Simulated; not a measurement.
All numbers below come from an electronic-structure code, DFT PBE, scalar-relativistic, plane waves, PAW. All cells share a 420 eV cutoff and Γ-centred k meshes spaced about 0.3 Å⁻¹ or finer (0.25 for metals, 2π included). No spin polarisation.

These are static total energies at zero pressure.

Two forms of B3Pd were relaxed alike.

1.

```
B Pd
1.0
     2.92245    0.00000    0.00000
    -1.46123    2.53092    0.00000
     0.00000    0.00000    9.27373
B Pd
6 2
Direct
  0.00000 0.00000 0.78462
  0.33333 0.66667 0.93162
  0.66667 0.33333 0.87027
  0.00000 0.00000 0.21538
  0.66667 0.33333 0.06838
  0.33333 0.66667 0.12973
  0.33333 0.66667 0.37337
  0.66667 0.33333 0.62664
```

2.

```
B Pd
1.0
     2.89841    0.00000    0.00000
    -1.44921    2.51010    0.00000
     0.00000    0.00000    4.80458
B Pd
3 1
Direct
  0.66667 0.33333 0.83879
  0.66667 0.33333 0.16120
  0.33333 0.66667 0.00000
  0.00000 0.00000 0.50000
```

Problem. Which is lower in energy, and by how much?

Solution. Cell 1 is lower, by 19 meV/atom. Cell 1 has space group P-3m1 (No. 164), 8.6 Å³/atom and no gap on its mesh; cell 2 has space group P-6m2 (No. 187), 8.7 Å³/atom and no gap. Counting B atoms around Pd (those within 1.25 times the shortest such distance or 1.15 times the sum of covalent radii), cell 1 has Pd 4 and cell 2 has Pd 6. Cell 1 and cell 2 both hold B–B nets. Even the lower one lies +0.23 eV/atom against the reference forms of the elements (uncorrected), so neither is stable at this level. In cell 1, around B on its first site lie 3 B at 1.86 Å, 3 B at 2.17 Å and 3 Pd at 2.23 Å; B on its second site has 4 B at 1.78–1.84 Å and 6 B at 2.11–2.17 Å; Pd has 4 B at 2.23–2.26 Å; 1 more site not described. In cell 2, around B on a site of symmetry 3m lie 1 B at 1.55 Å, 3 B at 1.84 Å and 3 Pd at 2.33 Å; B on a site of symmetry -6m2 is surrounded by 6 B at 1.84 Å; around Pd lie 6 B at 2.33 Å. Both come from trial cells of a structure search, whose lowest cell (P-3m1, 8.5 Å³/atom) lies 56 meV/atom below the lower of the two.

The k mesh leaves some 4 meV/atom of noise in the energy of each metallic cell. Trial moments fell under 0.15 μB along the way in P-3m1 and P-6m2; another start might hold them. With atoms moved at random, cell 2 (by 5 meV/atom) fell into a lower structure. Cell 1 had no clear such test and can be a saddle point. Some types were kept out of the candidates beforehand, so the set may lack a known form.

Wall-clock times with 4 to 8 atoms in the input, where recorded: PBE single point (2 runs), 6.6 to 8.2 s each; PBE cell relaxation (3 runs), 27 to 55 s each. They ran on one thread of Arm Neoverse V2. Launch command: `dft run input.yaml --threads 1 --pin off --max-ram 2560MiB --backend cpu --events-out ev --progress --plain --runs-dir out`. This isn't a like-for-like benchmark. The hosts were shared with other jobs. The program was a development build.
